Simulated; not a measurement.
The calculation used DFT PBE, scalar-relativistic, plane waves, PAW. Settings: cutoff 420 eV, Γ-centred meshes spaced at most about 0.3 Å⁻¹, and about 0.25 Å⁻¹ or finer for metals (2π included), Gaussian smearing. Spin is collinear.

All energies are static (0 K, no zero-point motion).

Question: Order these relaxed structures of ScTiTe₃ by energy, lowest first, with the energy over the lowest of them.
A.
(parallel moments up to 0.7 μB)
```xyz
10
Lattice="1.9543 -6.6379 0.0000 1.9543 6.6379 0.0000 0.0000 0.0000 10.0947" Properties=species:S:1:pos:R:3 pbc="T T T"
Sc    1.9543    3.3802    2.5237
Sc    1.9543   -3.3802    7.5710
Ti    0.0000    0.0000    0.0000
Ti    0.0000    0.0000    5.0473
Te    1.9543    5.4660    7.5710
Te    1.9543   -5.4660    2.5237
Te    1.9543    1.9237    9.4693
Te    1.9543   -1.9237    4.4219
Te    1.9543   -1.9237    0.6254
Te    1.9543    1.9237    5.6728
```

B.
(parallel moments up to 0.6 μB)
```xyz
5
Lattice="5.3333 0.0000 0.0000 0.0000 5.3333 0.0000 0.0000 0.0000 5.3333" Properties=species:S:1:pos:R:3 pbc="T T T"
Sc    0.0000    0.0000    0.0000
Ti    2.6667    2.6667    2.6667
Te    2.6667    2.6667    0.0000
Te    0.0000    2.6667    2.6667
Te    2.6667    0.0000    2.6667
```

C.
(parallel moments up to 0.7 μB)
```xyz
5
Lattice="2.0083 1.1595 10.3806 -2.0083 1.1595 10.3806 0.0000 -2.3190 10.3806" Properties=species:S:1:pos:R:3 pbc="T T T"
Sc    0.0000    0.0000   12.2282
Ti    0.0000    0.0000   18.9299
Te    0.0000    0.0000    6.9901
Te    0.0000    0.0000   24.2285
Te    0.0000    0.0000   31.0487
```

Answer: C (0 meV/atom), A (26 meV/atom), B (709 meV/atom). Forms: C R3m; A Cmcm; B cubic perovskite type, Pm-3m. Counting Te atoms around Sc and Ti (those within 1.25 times the shortest such distance or 1.15 times the sum of covalent radii, 1.27 where that leaves under three; a plus sign parts nearer from farther groups; the shortest distance is added where it exceeds 1.18 times the sum of covalent radii): C has Sc 6, Ti 6; A has Sc 6+2, Ti 6; B has Sc 12 from 3.8 Å, Ti 6. All come from invented guesses. The lowest form computed isn't among them: it has space group R-3 (No. 148), 28.2 Å³/atom and lies 82 meV/atom below the best shown.

For metals, differences of a few meV/atom aren't resolved. No dispersion correction is applied, so the spacing and binding between layers, chains or molecules are poorly described (R3m), and this can change margins and order among such cells. Spin–orbit coupling, which can matter for Te, is left out. The magnetic state reached may not be the lowest. Cells relaxed within their symmetry can be saddle points. Some types were kept out of the candidates beforehand, so the set may lack a known form.
